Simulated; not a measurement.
Level of theory: DFT PBE, scalar-relativistic, plane waves, PAW. All cells share a 420 eV cutoff and Γ-centred k meshes spaced about 0.3 Å⁻¹ or finer (0.25 for metals, 2π included). No spin polarisation.

These are static total energies at zero pressure.

Two relaxed structures of AlCu6:

A.

```
CELL_PARAMETERS angstrom
3.42822 1.97928 2.11285
-3.42822 1.97928 2.11285
0.00000 -3.95857 2.11285
ATOMIC_POSITIONS crystal
Al 0.00000 0.00000 0.00000
Cu 0.28645 0.14418 0.57194
Cu 0.71355 0.85582 0.42806
Cu 0.57194 0.28645 0.14418
Cu 0.42806 0.71355 0.85582
Cu 0.14418 0.57194 0.28645
Cu 0.85582 0.42806 0.71355
```

B.

```
CELL_PARAMETERS angstrom
0.00000 3.61053 3.61053
3.61053 0.00000 3.61053
3.61053 3.61053 0.00000
ATOMIC_POSITIONS crystal
Al 0.50000 0.50000 0.50000
Cu 0.50000 0.00000 0.00000
Cu 0.00000 0.50000 0.50000
Cu 0.00000 0.50000 0.00000
Cu 0.50000 0.00000 0.50000
Cu 0.00000 0.00000 0.50000
Cu 0.50000 0.50000 0.00000
```

Question: Which is lower in energy, and by how much?

Answer: A is lower, by 115 meV/atom. A has Al and Cu ordered on fcc sites, space group R-3 (No. 148), 12.3 Å³/atom and no gap on its mesh; B has space group Fm-3m (No. 225), 13.4 Å³/atom and no gap. Counting all near atoms (those within 1.25 times the shortest distance at each site), A has Al 12, Cu 12 and B has Al 12, Cu 10. The denser one is the lower, and pressure would at first widen the difference. Both come from trial cells of a structure search.

With atoms moved at random, A came back. B had no clear such test and can be a saddle point.

Cost: of two of the runs behind this (PBE cell relaxation; inputs of 7 atoms), the shorter needed 15 s of wall time and the longer 27 s, on one thread of Intel Xeon 6975P-C (Granite Rapids). Launch command: `dft run input.yaml --threads 1 --pin off --max-ram 2560MiB --backend cpu --events-out ev --progress --plain --runs-dir out`. The hosts were shared, so the times are rough. The program was a development build.
